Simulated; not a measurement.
A crystal relaxed with r2SCAN+rVV10 in a plane-wave code has space group R-3m:H (No. 166) and a = 4.303 Å, c = 30.820 Å.

```
atom  site       x       y       z
  Bi    6c  0.6667  0.3333  0.7266
  Te    6c  0.3333  0.6667  0.8831
  Xx    3a  0.0000  0.0000  0.0000
```

With r2SCAN the gap is 0.54 eV and direct, at Γ. HSE06 gives a direct gap of 0.67 eV at Γ. Meshes: r2SCAN 8×8×8, HSE06 4×4×4.

Question: Which element is Xx?
A. Se
B. S
C. O

Answer: A. Xx is Se: Bi2Te2Se built on the tetradymite prototype. Around Bi lie 3 Te at 3.04 Å and 3 Se at 3.10 Å; around Te lie 3 Bi at 3.04 Å; around Se lie 6 Bi at 3.10 Å.

(Simulation; spin polarisation is off.)

Spin-orbit coupling is left out; in compounds of Pb, Bi, Tl or Hg it can lower a gap by up to about 1 eV, split its edges or invert the bands.

Run times: 7 timed runs behind this (inputs of 5 atoms) took 9.8 s to 2.3 min of wall time each (median 38 s), on 2 threads of AMD EPYC 7R13 (Zen 3), plus one NVIDIA H100 GPU for 2 of the runs. The hosts were shared with other jobs. The program was a development build.
